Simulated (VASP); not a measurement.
CuO:

```
CELL_PARAMETERS angstrom
0.00000 2.32725 2.32725
2.32725 0.00000 2.32725
2.32725 2.32725 0.00000
ATOMIC_POSITIONS crystal
Cu 0.00000 0.00000 0.00000
O 0.25000 0.25000 0.25000
```

Measurements of this composition are mostly on another form, of space group No. 15.

```yaml
Program: VASP 6.6.1
Task: relaxation of cell and atoms
Functional: r2SCAN
Potentials_or_basis: VASP PAW PBE potentials, release 64 (Cu, O)
Cutoff: 600 eV
k_mesh: 10 × 10 × 10
Occupations: gaussian, width 0.05 eV
Spin: no spin polarisation
```

At the start: pressure -14.6 GPa; volume 12.60 Å³/atom.

Question: Where does the relaxation end?

Answer: Over 3 steps the energy falls by 74.2 meV/atom and the volume is 11.15 Å³/atom (-11.5 %); space group F-43m (No. 216, to 0.05 Å).

Step by step:
| step | energy change (eV) | largest force (eV/Å) | pressure (GPa) | volume (Å³) |
| --- | --- | --- | --- | --- |
| 1 | 0.0000 | 0.0000 | -14.56 | 25.21 |
| 2 | -0.1219 | 0.0000 | 8.46 | 21.26 |
| 3 | -0.1484 | 0.0000 | -0.08 | 22.30 |

Final structure:
```
CELL_PARAMETERS angstrom
0.00000 2.23410 2.23410
2.23410 0.00000 2.23410
2.23410 2.23410 0.00000
ATOMIC_POSITIONS crystal
Cu 0.00000 0.00000 0.00000
O 0.25000 0.25000 0.25000
```

Caveat: the PAW data sets were made with another functional, which shifts forces and pressure a little; an odd number of electrons without spin polarisation forces a metal; a magnetic or distorted state may lie lower; the run has no spin polarisation.

Time and hardware: the r2SCAN cell relaxation behind this (2 atoms in its input) took 2.4 min on one MPI rank of Intel Xeon Platinum 8488C (Sapphire Rapids). Command: `mpirun -np 1 vasp_std > vasp.out`. The host was shared, so the time is rough.
